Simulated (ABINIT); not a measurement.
## GaF: single point with PBE

Crystal: GaF.

```
Ga F
1.0
     3.16592    0.00000    0.00000
     0.00000    3.16592    0.00000
     0.00000    0.00000    3.16592
Ga F
1 1
Direct
  0.00514 0.96988 0.98075
  0.49532 0.49373 0.51622
```

The cell was built by a generator and needn't be a form met in nature.

The cell isn't the ideal one: atoms moved at random.

* Program: ABINIT 10.8.3 (patched build)
* Task: single point
* Functional: PBE
* Potentials or basis: unnamed-code PAW PBE default generated set, frozen core
* Cutoff: 435 eV
* k mesh: 6 × 6 × 6
* Occupations: fermi-dirac, width 0.05 eV
* Spin: no spin polarisation

| Item | Value |
| --- | --- |
| Pressure | 0.1 GPa |
| Largest force | 0.139 eV/Å |
| Band gap on the k mesh | 0.35 eV, indirect (least direct gap 1.17 eV) |
| Valence electrons inside the program's atomic spheres | Ga 11.68; F 6.62 |

Forces on the atoms (eV/Å):
```
Ga   0.031 -0.077 -0.111
F   -0.031  0.077  0.111
```

Stress tensor (GPa, compression positive):
```
 0.01  0.03  0.04
 0.03  0.05 -0.10
 0.04 -0.10  0.11
```

Levels at points of the mesh, in eV from the valence-band top:
| k point | band 6 | band 7 | band 8 | band 9 | band 10 | band 11 | band 12 | band 13 | band 14 |
| --- | --- | --- | --- | --- | --- | --- | --- | --- | --- |
| (0.00, 0.00, 0.00) | -14.15 | -6.07 | -3.49 | -3.48 | -3.47 | 8.16 | 8.29 | 8.36 | 9.88 |
| (0.50, 0.00, 0.00) | -14.15 | -6.85 | -3.23 | -3.21 | -0.79 | 0.37 | 8.47 | 8.50 | 12.47 |
| (0.00, 0.50, 0.00) | -14.15 | -6.84 | -3.22 | -3.22 | -0.80 | 0.37 | 8.47 | 8.51 | 12.47 |
| (0.50, 0.50, 0.00) | -14.12 | -4.93 | -4.90 | -3.11 | -2.61 | 3.45 | 3.46 | 9.15 | 10.34 |
| (0.00, 0.00, 0.50) | -14.15 | -6.83 | -3.23 | -3.22 | -0.81 | 0.35 | 8.49 | 8.50 | 12.47 |
| (0.50, 0.00, 0.50) | -14.12 | -4.94 | -4.89 | -3.12 | -2.58 | 3.43 | 3.45 | 9.13 | 10.34 |
| (0.00, 0.50, 0.50) | -14.12 | -4.95 | -4.89 | -3.12 | -2.56 | 3.43 | 3.44 | 9.11 | 10.34 |
| (0.50, 0.50, 0.50) | -14.11 | -4.08 | -4.06 | -4.04 | 0.00 | 2.34 | 2.39 | 2.42 | 11.90 |

Run time: 32 s on 1 thread of Intel(R) Xeon(R) 6975P-C (Granite Rapids), with other jobs on the host, peak memory 0.27 GiB.

A k mesh can miss the band edges.
